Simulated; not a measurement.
Computed with an electronic-structure code, DFT PBE, scalar-relativistic, plane waves, PAW. Settings: cutoff 420 eV, Γ-centred meshes spaced at most about 0.3 Å⁻¹, and about 0.25 Å⁻¹ or finer for metals (2π included), Gaussian smearing. No spin polarisation.

These are static total energies at zero pressure.

Two forms of Ge₃Bi₂ were relaxed alike.

A.

Space group Pm-3m (No. 221). a = 6.447 Å, b = 6.447 Å, c = 6.447 Å, α = 90.00°, β = 90.00°, γ = 90.00°
```tsv
atom	site	symmetry	x	y	z
Ge	6f	4m.m	0.1944	0.5000	0.5000
Bi	3d	4/mm.m	0.5000	0.0000	0.0000
Bi	1a	m-3m	0.0000	0.0000	0.0000
```

B.

Space group R-3m:H (No. 166). a = 4.153 Å, b = 4.153 Å, c = 25.701 Å, α = 90.00°, β = 90.00°, γ = 120.00°
| atom | site | symmetry | x | y | z |
| --- | --- | --- | --- | --- | --- |
| Ge | 6c | 3m | 0.3333 | 0.6667 | 0.8548 |
| Ge | 3a | -3m | 0.0000 | 0.0000 | 0.0000 |
| Bi | 6c | 3m | 0.6667 | 0.3333 | 0.9326 |

Question: Which is lower in energy, and by how much?

Answer: B is lower, by 98 meV/atom. A has space group Pm-3m (No. 221), 26.8 Å³/atom and no gap on its mesh; B has the anti-tetradymite type, space group R-3m (No. 166), 25.6 Å³/atom and no gap. Counting Ge atoms around Bi (those within 1.25 times the shortest such distance or 1.15 times the sum of covalent radii; the shortest distance is added where it is long for a bond; a slash parts the counts of unlike sites), A has Bi 8 from 3.5 Å/24 from 4.7 Å and B has Bi 6. A holds Ge–Ge pairs (shortest 2.51 Å); B holds Ge–Ge nets (shortest 2.64 Å). The denser one is the lower, and pressure would at first widen the difference. Even the lower one lies +0.21 eV/atom against the reference forms of the elements (uncorrected), so neither is stable at this level. Both come from invented guesses.

These runs have no spin–orbit coupling, which can matter for Bi. Cells relaxed within their symmetry can be saddle points.
